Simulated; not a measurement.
## H started midway between two neighbours in wurtzite ZnO, 97 atoms, charge −1

Level of theory: DFT, PBEsol, PAW, plane waves.

Command:

```sh
dft run in.yaml --threads 7 --pin off --max-ram 13300MiB --runs-dir r --events-out ev --progress --plain
```

The input less its lattice and atoms:

```yaml
kpoints:
  mp_grid: { grid: [1, 1, 1] }
hamiltonian:
  xc: pbesol
total_charge: -1
scf:
  occupations: { method: fermi_dirac, width: 0.01 }
relax:
  f_tol: 0.03
  max_steps: 80
  escape_saddle: false
  adjacent_minimum: "off"
output:
  forces: true
  eigenvalues: true
  populations: true
  charged_corrections: { epsilon: 8.3 }
```

Start:

```xyz
97
Lattice="9.6898 0.0000 0.0000 0.0000 11.1888 0.0000 0.0000 0.0000 10.4290" Properties=species:S:1:pos:R:3 pbc="T T T"
Zn    1.6054    0.9457    2.6026
Zn    1.6569    0.9293    7.7953
Zn    9.6695    3.7279    2.5747
Zn    0.0008    3.7389    7.7623
Zn    4.8573    0.9261    2.6271
Zn    4.8448    0.9356    7.8104
Zn    3.2106    3.7860    2.5851
Zn    3.2195    3.7312    7.8178
Zn    1.6198    6.5416    2.6013
Zn    1.6159    6.5257    7.8266
Zn    0.0125    9.3322    2.6531
Zn    9.6668    9.3184    7.7971
Zn    8.0539    0.9241    2.5877
Zn    8.0635    0.9263    7.7864
Zn    6.4781    3.7322    2.5849
Zn    6.4565    3.6945    7.8255
Zn    4.8653    6.5327    2.6017
Zn    4.8483    6.5252    7.8106
Zn    3.2341    9.3436    2.5884
Zn    3.2391    9.3658    7.7685
Zn    8.0436    6.5292    2.5901
Zn    8.0928    6.5190    7.8328
Zn    6.4606    9.3194    2.6194
Zn    6.4467    9.2981    7.8546
Zn    9.6724    1.8730    5.1873
Zn    9.6720    1.8481    0.0046
Zn    3.2075    1.8583    5.1784
Zn    3.2027    1.8860   10.4175
Zn    1.6256    4.6765    5.2135
Zn    1.6237    4.6374    0.0099
Zn    9.6810    7.4403    5.1829
Zn    9.6787    7.4375   10.3970
Zn    6.4514    1.8021    5.1984
Zn    6.4489    1.8958   10.4124
Zn    4.8240    4.4633    5.2896
Zn    4.8651    4.7103   10.4022
Zn    3.2618    7.4408    5.2013
Zn    3.2222    7.4582    0.0083
Zn    1.6312   10.2480    5.1851
Zn    1.6166   10.2438   10.3898
Zn    8.0672    4.6573    5.1925
Zn    8.1380    4.6508   10.4195
Zn    6.4749    7.4740    5.2137
Zn    6.4394    7.4364   10.4184
Zn    4.8548   10.2592    5.2389
Zn    4.8455   10.2693   10.4131
Zn    8.1135   10.2467    5.1880
Zn    8.0732   10.2840   10.3944
O     9.6532    1.8480    1.9472
O     9.6819    1.8675    7.1949
O     3.2136    1.8508    1.9462
O     3.2599    1.8729    7.1741
O     1.6014    4.6857    1.9790
O     1.6218    4.6436    7.2191
O     0.0133    7.4694    1.9844
O     0.0044    7.4433    7.2075
O     6.4426    1.9008    1.9672
O     6.4385    1.8777    7.1946
O     4.8402    4.6678    1.9955
O     4.8566    4.6683    7.1617
O     3.2062    7.4585    1.9576
O     3.2249    7.4616    7.2055
O     1.5875   10.2706    1.9936
O     1.6161   10.2757    7.1769
O     8.0852    4.6484    1.9832
O     8.0600    4.6601    7.1971
O     6.4482    7.4318    1.9519
O     6.4568    7.4434    7.1796
O     4.8392   10.2536    1.9858
O     4.8650   10.2656    7.2545
O     8.0925   10.2963    1.9491
O     8.0742   10.2645    7.1539
O     1.5939    0.9265    4.5866
O     1.6279    0.9117    9.8143
O     0.0071    3.7232    4.5815
O     0.0159    3.7264    9.7823
O     4.8115    0.9534    4.5447
O     4.8505    0.9530    9.7926
O     3.2645    3.7226    4.5976
O     3.2479    3.7408    9.7819
O     1.6091    6.5401    4.5807
O     1.6250    6.5433    9.7756
O     0.0204    9.3526    4.5422
O     0.0458    9.3106    9.7731
O     8.0533    0.9104    4.6118
O     8.0629    0.8869    9.8158
O     6.4396    3.7229    4.6225
O     6.4322    3.7279    9.8034
O     4.8344    6.7013    4.5086
O     4.8092    6.5318    9.7927
O     3.2512    9.3225    4.5926
O     3.2363    9.3320    9.8066
O     8.0919    6.5405    4.5785
O     8.0745    6.5205    9.8064
O     6.4784    9.3375    4.5931
O     6.4566    9.3398    9.8358
H     4.8523    5.5945    4.8721
```

Steps:

```tsv
step	energy less the first (eV)	largest force component (eV/Å)
start	0.000	10.463
1	-1.636	6.535
2	-3.093	2.209
3	-3.404	1.102
4	-3.498	0.261
5	-3.508	0.053
6	-3.509	0.020
7	-3.509	0.018
```

End:

```
Zn O H
1.0
     9.68977    0.00000    0.00000
     0.00000   11.18878    0.00000
     0.00000    0.00000   10.42904
Zn O H
48 48 1
Direct
  0.16519 0.08366 0.24729
  0.16618 0.08254 0.74994
  0.99997 0.33373 0.25086
  0.99996 0.33314 0.75054
  0.49997 0.08324 0.24976
  0.49997 0.08312 0.75015
  0.33381 0.33358 0.24888
  0.32727 0.33109 0.75803
  0.16638 0.58396 0.24864
  0.16588 0.58312 0.75000
  0.99997 0.83332 0.24783
  0.99997 0.83269 0.74871
  0.83475 0.08366 0.24729
  0.83376 0.08255 0.74993
  0.66613 0.33358 0.24887
  0.67265 0.33110 0.75801
  0.49998 0.58931 0.23123
  0.49998 0.58290 0.74952
  0.33223 0.83577 0.24746
  0.33346 0.83408 0.74894
  0.83355 0.58397 0.24864
  0.83406 0.58312 0.75000
  0.66773 0.83578 0.24744
  0.66649 0.83409 0.74894
  0.99997 0.16833 0.50057
  0.99997 0.16780 0.99879
  0.32690 0.15871 0.49939
  0.33315 0.16558 0.00166
  0.16635 0.41691 0.50135
  0.16515 0.41794 0.00226
  0.99998 0.66509 0.49864
  0.99997 0.66756 0.99927
  0.67300 0.15875 0.49939
  0.66679 0.16559 0.00166
  0.49992 0.35380 0.52827
  0.49997 0.41724 0.00044
  0.32331 0.67459 0.50198
  0.33170 0.66858 0.99575
  0.16372 0.91629 0.49899
  0.16594 0.91738 0.99813
  0.83357 0.41691 0.50135
  0.83479 0.41794 0.00226
  0.67671 0.67468 0.50199
  0.66825 0.66859 0.99574
  0.49997 0.91797 0.49917
  0.49997 0.91758 0.99883
  0.83625 0.91634 0.49899
  0.83401 0.91738 0.99812
  0.99997 0.16849 0.18777
  0.99997 0.16682 0.68928
  0.33345 0.16693 0.19061
  0.33342 0.16730 0.68834
  0.16698 0.41708 0.19119
  0.16700 0.41653 0.68977
  0.99997 0.66670 0.18830
  0.99997 0.66618 0.68749
  0.66648 0.16693 0.19061
  0.66652 0.16731 0.68834
  0.49996 0.41925 0.19137
  0.49996 0.41237 0.69847
  0.33017 0.66971 0.18544
  0.33383 0.66614 0.68853
  0.16556 0.91761 0.18710
  0.16653 0.91652 0.68777
  0.83295 0.41708 0.19119
  0.83293 0.41653 0.68977
  0.66978 0.66972 0.18543
  0.66612 0.66615 0.68853
  0.49997 0.91743 0.18809
  0.49997 0.91708 0.68781
  0.83440 0.91762 0.18709
  0.83342 0.91653 0.68777
  0.16251 0.08160 0.43665
  0.16665 0.08417 0.93854
  0.99996 0.33433 0.44004
  0.99997 0.33449 0.93929
  0.49996 0.08528 0.43955
  0.49997 0.08434 0.93879
  0.33149 0.33000 0.43949
  0.33240 0.33338 0.94462
  0.16775 0.58235 0.43826
  0.16605 0.58328 0.93843
  0.99997 0.83078 0.43715
  0.99997 0.83339 0.93748
  0.83741 0.08164 0.43664
  0.83329 0.08417 0.93853
  0.66838 0.33005 0.43949
  0.66753 0.33338 0.94461
  0.50003 0.60447 0.42751
  0.49998 0.58379 0.93907
  0.33279 0.83688 0.43695
  0.33331 0.83497 0.93736
  0.83220 0.58236 0.43827
  0.83390 0.58328 0.93842
  0.66718 0.83695 0.43694
  0.66664 0.83497 0.93737
  0.50025 0.51898 0.44764
```

The calculation finished and met its thresholds.

Time: 4.6 min of wall time on 7 threads of a Neoverse-V2 processor, on a host shared with other runs; peak host memory 2.1 GiB.

(1) How much energy did the relaxation gain, and which atom moved most?

Answers

(1) 3.51 eV in 7 steps, from a start with small random displacements and close neighbours pushed off the added atom; atom 35 (Zn) moved 0.55 Å, the median atom 0.04 Å (drift of the whole cell removed).
